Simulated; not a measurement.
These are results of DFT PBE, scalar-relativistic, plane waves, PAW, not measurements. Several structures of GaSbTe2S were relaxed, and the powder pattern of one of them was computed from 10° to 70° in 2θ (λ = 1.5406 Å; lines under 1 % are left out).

Cu Kα1 powder pattern (kinematic, no thermal factors).
```csv
2θ (°),relative intensity
11.38,60
18.97,10
22.18,55
22.88,5
29.34,100
29.89,6
34.62,23
35.64,87
38.48,50
39.77,11
40.26,11
43.23,2
44.41,6
44.86,17
45.24,3
46.75,7
49.47,3
50.88,8
52.72,28
54.78,5
55.55,17
56.53,8
56.91,4
60.55,3
60.86,1
62.09,11
64.06,21
65.56,7
66.45,14
67.13,13
67.76,26
```

Question: Which structure gives it?
A.

Space group Pmmm (No. 47). a = 3.393 Å, b = 4.196 Å, c = 11.510 Å, α = 90.00°, β = 90.00°, γ = 90.00°
| atom | site | symmetry | x | y | z |
| --- | --- | --- | --- | --- | --- |
| Ga | 1e | mmm | 0.0000 | 0.5000 | 0.0000 |
| Sb | 1g | mmm | 0.0000 | 0.5000 | 0.5000 |
| Te | 2r | mm2 | 0.0000 | 0.5000 | 0.2321 |
| S | 1d | mmm | 0.5000 | 0.0000 | 0.5000 |

B.

Space group P4mm (No. 99). a = 4.675 Å, b = 4.675 Å, c = 7.767 Å, α = 90.00°, β = 90.00°, γ = 90.00°
```
atom  site  symmetry       x       y       z
  Ga    1b       4mm  0.5000  0.5000  0.8542
  Sb    1a       4mm  0.0000  0.0000  0.2628
  Te    2c      2mm. 0.5000  0.0000  0.5449
   S    1a       4mm  0.0000  0.0000  0.9585
```

C.

Space group P3m1 (No. 156). a = 3.934 Å, b = 3.934 Å, c = 10.876 Å, α = 90.00°, β = 90.00°, γ = 120.00°
```
atom  site  symmetry       x       y       z
  Ga    1a       3m. 0.0000  0.0000  0.5745
  Sb    1b       3m. 0.3333  0.6667  0.9855
  Te    1c       3m. 0.6667  0.3333  0.8018
  Te    1a       3m. 0.0000  0.0000  0.1617
   S    1c       3m. 0.6667  0.3333  0.4766
```

D.

Space group Pm (No. 6). a = 4.157 Å, b = 8.035 Å, c = 10.067 Å, α = 90.00°, β = 99.19°, γ = 90.00°
```csv
atom,site,symmetry,x,y,z
Ga,2c,1,0.3043,0.1548,0.0415
Sb,2c,1,0.9576,0.2474,0.4757
Te,2c,1,0.8597,0.7249,0.1795
Te,2c,1,0.2957,0.6733,0.8116
S,1b,m,0.5831,0.5000,0.4828
S,1a,m,0.5836,0.0000,0.5007
```

Answer: B. Its strongest line, at 2θ = 29.34°, has d = λ/(2 sin θ) = 3.042 Å and is the (1 1 1) reflection of the conventional P4mm cell with a = 4.675 Å, c = 7.767 Å. The others have their strongest lines at 21.2° (A); 30.9° (C); 22.1° (D).

The cells needn't be stable.
